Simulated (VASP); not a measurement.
K2H: equation of state with PBE

K2H:

```
CELL_PARAMETERS angstrom
4.45704 0.00000 0.00000
-2.22852 3.85991 0.00000
0.00000 0.00000 7.78506
ATOMIC_POSITIONS crystal
K 0.33333 0.66667 0.02104
K 0.66667 0.33333 0.48461
H 0.33333 0.66667 0.36935
```

The cell was built by a generator and needn't be a form met in nature.

| Item | Value |
| --- | --- |
| Program | VASP 6.6.1 |
| Task | equation of state |
| Functional | PBE |
| Potentials or basis | VASP PAW PBE potentials, release 64 (K_sv, H) |
| Cutoff | 520 eV |
| k mesh | 7 × 7 × 4 |
| Occupations | fermi-dirac, width 0.05 eV |
| Spin | no spin polarisation |

The equilibrium volume is 44.70 Å³/atom, the bulk modulus at fixed shape and positions is 6.3 GPa and the pressure derivative of the bulk modulus is 3.7.

Energy against volume, from the lowest point:
```
volume (Å³/atom)  energy (meV/atom)
          41.965               3.60
          42.858               1.58
          43.751               0.40
          44.644               0.00
          45.537               0.29
          46.430               1.22
          47.323               2.74
```

All runs of the series together: 10 min on 1 thread of AMD EPYC 9R45 96-Core Processor (Zen 5), on a shared host.

Caveat: the cell was scaled at fixed shape and fractional positions, which overstates the stiffness of a crystal with free parameters, most of all of layers and chains.
